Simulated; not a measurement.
## Cd3S: from a trial structure to a relaxed crystal

All numbers below come from DFT PBE, scalar-relativistic, plane waves, PAW. Cutoff 420 eV, Γ-centred k mesh, Gaussian smearing, no spin polarisation in the final step.

The start puts Cd3S on the anti-BiF3 (D0_3) structure type (Fm-3m, No. 225), with S in place of Bi, Cd in place of F, at a guessed volume.

```xyz
4
Lattice="0.0000 3.7541 3.7541 3.7541 0.0000 3.7541 3.7541 3.7541 0.0000" Properties=species:S:1:pos:R:3 pbc="T T T"
Cd    3.7541    3.7541    3.7541
Cd    1.8770    1.8770    1.8770
Cd    5.6311    5.6311    5.6311
S     0.0000    0.0000    0.0000
```

Steps on the 4×4×4 mesh (4 atoms). 4 of 4 steps are shown, and the free energy counts from the last. Trial steps that were taken back and renewals of the plane-wave basis can be among the rows.

```json
{"step": "1", "ΔF (meV/atom)": "48.2", "V (Å³/atom)": "26.45", "P (GPa)": "-4.07"}
{"step": "2", "ΔF (meV/atom)": "2.1", "V (Å³/atom)": "23.85", "P (GPa)": "-1.21"}
{"step": "3", "ΔF (meV/atom)": "-1.0", "V (Å³/atom)": "22.90", "P (GPa)": "0.35"}
{"step": "4", "ΔF (meV/atom)": "0.0", "V (Å³/atom)": "22.90", "P (GPa)": "0.34"}
```

A final relaxation ran on a 10×10×10 mesh. The relaxed crystal, Fm-3m (No. 225):

```
Cd S
1.0
     0.00000    3.57922    3.57922
     3.57922    0.00000    3.57922
     3.57922    3.57922    0.00000
Cd S
3 1
Direct
  0.50000 0.50000 0.50000
  0.25000 0.25000 0.25000
  0.75000 0.75000 0.75000
  0.00000 0.00000 0.00000
```

```
Volume per atom          : 22.93 Å³
Density                  : 6.69 g/cm³
Energy over the elements : 0.14 eV/atom
Gap on the 10×10×10 mesh : 0 eV (a metal)
```

Energies over the elements count from the elements' standard structures at the same level, with no empirical corrections.

The final run used a 10×10×10 mesh on its 4-atom cell and 0.10 eV smearing. The k mesh leaves about 4 meV/atom of noise in metals.

A structure relaxed within its symmetry needn't be a true minimum.

Timing: 5 timed runs behind this (inputs of 2 to 32 atoms) needed 1.9 to 26 s of wall time each (median 11 s), on 1 to 10 threads of Intel Xeon Platinum 8259CL (Skylake/Cascade Lake), where recorded. For example: PBE single point, 1.9 s on one thread; PBE cell relaxation (2 runs), 8.4 to 26 s each on one thread. This isn't a like-for-like benchmark. Some hosts were shared, so the times are rough. The program was a development build.
